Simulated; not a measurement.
LuSb in the antiNiAs structure

Method: PBE, scalar-relativistic; no spin polarisation; PAW, 420 eV, Γ-centred 8×8×6 mesh, 0.05 eV Gaussian smearing. The datasets are the program's generated set soft_2.

```cif
data_structure
_symmetry_space_group_name_H-M 'P 1'
_symmetry_Int_Tables_number 1
_cell_length_a 4.3102
_cell_length_b 4.3102
_cell_length_c 7.0441
_cell_angle_alpha 90.000
_cell_angle_beta 90.000
_cell_angle_gamma 120.000
_cell_volume 113.33
loop_
_atom_site_label
_atom_site_type_symbol
_atom_site_fract_x
_atom_site_fract_y
_atom_site_fract_z
_atom_site_occupancy
Lu1 Lu 0.33333 0.66667 0.25000 1
Lu2 Lu 0.66667 0.33333 0.75000 1
Sb1 Sb 0.00000 0.00000 0.00000 1
Sb2 Sb 0.00000 0.00000 0.50000 1
```

This is a trial structure: such lanthanide and actinide compounds mostly take the rock-salt structure.

Path: Γ–M–K–Γ–A–L–H–A | L–M | H–K, with Γ = (0.000, 0.000, 0.000), M = (0.500, 0.000, 0.000), K = (0.333, 0.333, 0.000), A = (0.000, 0.000, 0.500), L = (0.500, 0.000, 0.500), H = (0.333, 0.333, 0.500) in reciprocal vectors of the calculation's cell.

Bands as a text map, energy in eV from the Fermi level (dashes), each leg drawn with the same width:
```
  5.57 |* ** ******      ******         *          *  *        ****    *   
  5.14 |*****    ****   ** ****        * *    *****          ****  ****    
  4.71 |**   *      ******  *****         ****         *  ****      *******
  4.29 | ** *        **  ****  * *    ******************  **       ****  **
  3.86 |  *****     *  *****    **** **  ********  *   ** ****      ****** 
  3.43 |   *** ************      *****               *  **  *******   **  *
  3.00 |  ******************    *            ****** *        **************
  2.57 |*** ************ *********      *****      * **   *********    ****
  2.14 |** * ***** *    *** ***   ********   ***    ** ***  *    **  **    
  1.71 | ** *     **    *****    *******        ****  ****   ****  **      
  1.29 |**** *   *  *  *  *********   *        *** *   *      **    **     
  0.86 |***   ***    *     ****        **    **     ***     **  ***   ***  
  0.43 |************ ** *** ***          ****             **    ***      **
  0.00 |---*--------****--**---*----------------------------****---------**
 -0.43 |    *     **    **                                             **  
 -0.86 |**   *****          *****                              ****   *    
 -1.29 |  *                *     ***                          *      *     
 -1.71 |   ******         *      *********            **** ******** *      
 -2.14 |**** *****       ********     *   ****  **** *    **********       
 -2.57 |    *    ***    **  *      *   *********    ****  **        *      
 -3.00 |  *  **    ******  *        ****        ****  ****  *      ********
 -3.43 |   *   **** *  *           *    *                    * ****   *    
 -3.86 |             *    *              *          **       ****      **  
 -4.29 |    **************        *       **********      ***    **********
 -4.71 |     *     **  ***       *                         ***             
 -5.14 |   ** *****       **   **                             *****        
 -5.57 |*******************************************************************
 -6.00 |*******************************************************************
        Γ      M      K      Γ      A      L      H      AL       MH      K
```

Problem. By these bands, is it a metal or an insulator, and if it has a gap, where are the band edges on this path?

Solution. A metal: bands cross the Fermi level.

Formal charges Lu³⁺, Sb³⁻ balance and leave closed shells on every ion, yet the run finds no gap: the anions' valence bands overlap the cations' empty bands by 0.5 eV on the mesh. A better functional would shrink the overlap, but with one this large it would likely leave a semimetal or metal.

No spin–orbit coupling, a notable omission for heavy elements.

Time and hardware: the PBE single point behind this (4 atoms in its input) took 28 s of wall time on 2 threads of Intel Xeon 6975P-C (Granite Rapids), with a peak memory of 0.78 GiB. Launch command: `dft run input.yaml --threads 2 --pin off --max-ram 2662MiB --backend cpu --events-out ev --progress --plain --runs-dir out`. The host was shared with other jobs. The program was a development build.
